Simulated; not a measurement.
Computed with DFT PBE, scalar-relativistic, plane waves, PAW. All cells share a 420 eV cutoff and Γ-centred k meshes spaced about 0.3 Å⁻¹ or finer (0.25 for metals, 2π included). No spin polarisation.

This relaxed Ti6Mo cell comes from a structure search over trial cells.

```
Ti Mo
1.0
     4.57611    0.00000    0.00000
     0.00000    3.38799    4.09780
     0.00000   -3.38799    4.09780
Ti Mo
6 1
Direct
  0.50000 0.98123 0.50741
  0.50000 0.50741 0.98123
  0.00000 0.81700 0.81700
  0.00000 0.18661 0.18661
  0.00000 0.68356 0.31838
  0.00000 0.31838 0.68356
  0.50000 0.00145 0.00145
```

Wave vectors count in units of this cell's reciprocal vectors.

Question: Does it survive phonon and random-displacement tests?

Answer: No. The phonons on a 2×1×1 q mesh of the computed 7-atom cell go imaginary, to 101i cm⁻¹ at q = (-0.50, 0.00, 0.00). (Phonon run: 8×6×6 k mesh, Gaussian smearing of 0.10 eV.) With atoms moved at random and symmetry off, it falls by 129 meV/atom into Cmcm (No. 63). Conventional cell: a = 8.251 Å, b = 6.819 Å, c = 8.694 Å. Ti on a site of symmetry m has 1 Mo at 2.59 Å, 2 Ti at 2.73 Å, 1 Mo at 2.91 Å and 9 Ti at 3.05–3.32 Å; around Ti on a site of symmetry 2 lie 2 Mo at 2.67 Å, 6 Ti at 2.73–2.87 Å and 3 Ti at 3.05–3.09 Å; Ti on a second site of symmetry m is surrounded by 1 Ti at 2.50 Å, 4 Ti at 2.79–2.87 Å, 1 Mo at 2.86 Å, 2 Ti at 3.08 Å and 5 Ti at 3.24–3.35 Å; Mo has 6 Ti at 2.59–2.67 Å and 4 Ti at 2.86–2.91 Å.

```
Ti Mo
1.0
     4.12553   -3.40953    0.00000
     4.12553    3.40953    0.00000
     0.00000    0.00000    8.69357
Ti Mo
12 2
Direct
  0.50027 0.12730 0.75000
  0.49973 0.87270 0.25000
  0.87270 0.49973 0.75000
  0.12730 0.50027 0.25000
  0.18699 0.18699 0.50000
  0.18699 0.18699 0.00000
  0.81301 0.81301 0.50000
  0.81301 0.81301 0.00000
  0.66787 0.33213 0.44283
  0.66787 0.33213 0.05717
  0.33213 0.66787 0.94283
  0.33213 0.66787 0.55717
  0.99224 0.00776 0.75000
  0.00776 0.99224 0.25000
```

The cell is a metal run without spin; a magnetic state may lie lower. Phonons of metals hang on the k mesh and the smearing.

Wall times, where recorded: PBE cell relaxation (2 runs, 7 to 14 atoms), 82 s to 2 min each on 1 to 4 threads; PBE phonon run, 6.4 min on 3 threads. They ran on Intel Xeon 6975P-C (Granite Rapids). Launch command of the longest: `dft run input.yaml --threads 3 --pin off --max-ram 7680MiB --backend cpu --events-out ev --progress --plain --runs-dir out`. The times give a sense of scale, and aren't a controlled comparison. The hosts were shared, so the times are rough. The program was a development build.
